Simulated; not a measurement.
Method: DFT PBE, scalar-relativistic, plane waves, PAW, and for the lanthanide a 4f-in-core norm-conserving potential. All cells share a 690 eV cutoff and Γ-centred k meshes spaced at most about 0.3 Å⁻¹ (about 0.25 or finer for metals, 2π included). No spin polarisation.

These are static total energies at zero pressure.

Question: Order these relaxed structures of HoO3 by energy, lowest first, with the energy over the lowest of them.
A.

Space group P-3m1 (No. 164). a = 3.740 Å, b = 3.740 Å, c = 4.503 Å, α = 90.00°, β = 90.00°, γ = 120.00°
| atom | site | symmetry | x | y | z |
| --- | --- | --- | --- | --- | --- |
| Ho | 1b | -3m. | 0.0000 | 0.0000 | 0.5000 |
| O | 2d | 3m. | 0.3333 | 0.6667 | 0.6820 |
| O | 1a | -3m. | 0.0000 | 0.0000 | 0.0000 |

B.

Space group P4/mmm (No. 123). a = 3.322 Å, b = 3.322 Å, c = 4.358 Å, α = 90.00°, β = 90.00°, γ = 90.00°
```
atom  site  symmetry       x       y       z
  Ho    1b     4/mmm  0.0000  0.0000  0.5000
   O    1c     4/mmm  0.5000  0.5000  0.0000
   O    1a     4/mmm  0.0000  0.0000  0.0000
   O    1d     4/mmm  0.5000  0.5000  0.5000
```

C.

Space group P4/mmm (No. 123). a = 3.413 Å, b = 3.413 Å, c = 4.335 Å, α = 90.00°, β = 90.00°, γ = 90.00°
```csv
atom,site,symmetry,x,y,z
Ho,1a,4/mmm,0.0000,0.0000,0.0000
O,2h,4mm,0.5000,0.5000,0.8288
O,1b,4/mmm,0.0000,0.0000,0.5000
```

Answer: C (0 meV/atom), A (232 meV/atom), B (251 meV/atom). Counting O atoms around Ho (those within 1.25 times the shortest such distance or 1.15 times the sum of covalent radii, 1.27 where that leaves under three; a plus sign parts nearer from farther groups): C has Ho 2+8; A has Ho 8; B has Ho 6. C holds O–O pairs (shortest 1.48 Å, as in peroxide) (bonds between like non-metal atoms; other contacts aren't counted). All come from invented guesses. The lowest form computed isn't among them: it has space group P-6m2 (No. 187), 14.8 Å³/atom and lies 43 meV/atom below the best shown.

The k mesh leaves some 4 meV/atom of noise in the energy of each metallic cell. In P4/mmm at 12.6 Å³/atom, P-3m1, P4/mmm at 12.0 Å³/atom an odd number of valence electrons (the lanthanide is held trivalent, its 4f shell in the core) allows no gap without spin; another valence of the lanthanide, a larger cell or a magnetic state could open one. A magnetic state wasn't ruled out in cells without spin, among them P4/mmm at 12.6 Å³/atom, P-3m1, P4/mmm at 12.0 Å³/atom. Cells relaxed within their symmetry can be saddle points. Some types were kept out of the candidates beforehand, so the set may lack a known form.

The lanthanide is trivalent by construction, without f bands, f moments or other valences.
